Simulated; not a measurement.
Theory: DFT PBE, scalar-relativistic, plane waves, PAW. Settings: cutoff 420 eV, Γ-centred meshes spaced at most about 0.3 Å⁻¹, and about 0.25 Å⁻¹ or finer for metals (2π included), Gaussian smearing. No spin polarisation.

All energies are static (0 K, no zero-point motion).

Task: Order these relaxed structures of Nb3CdB by energy, lowest first, with the energy over the lowest of them.
1.

```xyz
5
Lattice="4.4033 0.0000 0.0000 0.0000 4.4033 0.0000 0.0000 0.0000 4.4033" Properties=species:S:1:pos:R:3 pbc="T T T"
Nb    0.0000    0.0000    2.2017
Nb    2.2017    0.0000    0.0000
Nb    0.0000    2.2017    0.0000
Cd    2.2017    2.2017    2.2017
B     0.0000    0.0000    0.0000
```

2.

```xyz
5
Lattice="2.9985 0.0000 0.0000 0.0000 4.6813 0.0000 0.0000 0.0000 6.4196" Properties=species:S:1:pos:R:3 pbc="T T T"
Nb    0.0000    0.0000    0.0000
Nb    0.0000    2.3406    1.6105
Nb    0.0000    2.3406    4.8092
Cd    0.0000    0.0000    3.2098
B     1.4992    2.3406    0.0000
```

Result: 1 (0 meV/atom), 2 (380 meV/atom). Forms: cell 1 antiperovskite type, Pm-3m; cell 2 Pmmm. Counting Cd or Nb atoms around B (for each partner element, those within 1.25 times its shortest distance or 1.15 times the sum of covalent radii, where it is the nearest in units of that sum or under 1.3; a plus sign parts groups by distance over the sum of covalent radii): cell 1 has B 6; cell 2 has B 4+4. Both come from invented guesses.

Cells relaxed within their symmetry can be saddle points. Some structure types and database cells were kept out of the candidates from the start, so a known form may be missing.
